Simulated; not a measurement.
The computed numbers are results of PBEsol, scalar-relativistic (no spin polarisation) in a plane-wave PAW code at 420 eV, Γ-centred 12×12×12 mesh, 0.05 eV Gaussian smearing; PAW files: the program's generated set soft_2.

The calculation on XRhO2, where X is one element, gave:

```yaml
Space_group: R-3m (No. 166)
Conventional_cell: a = 3.053 Å, b = 3.053 Å, c = 18.576 Å, α = 90.00°, β = 90.00°, γ = 120.00°
Volume: 12.50 Å³/atom
Band_gap: 0.45 eV
Smallest_direct_gap: 0.72 eV
Formation_energy_from_the_elements_0_K_uncorrected: -0.58 eV/atom
Bulk_modulus_Birch–Murnaghan: 162 GPa
Pressure_derivative_B0′: 4.3
```

Sites: X on 3a, Rh on 3b, O on 6c.

Q: Which element is X?
A. Pd
B. Cd
C. Ag
D. In

A: C. X is Ag, so the compound is AgRhO2.

The cell came from substitution into a structure type; whether the compound takes it is for experiment to say.

Wall-clock times with 4 atoms in the input, where recorded: PBEsol fixed-volume relaxation (4 runs), 28 to 31 s each; PBEsol single point, 30 s. They ran on 4 threads (processor not recorded). Each time covers all that its run computed. The program was a development build.
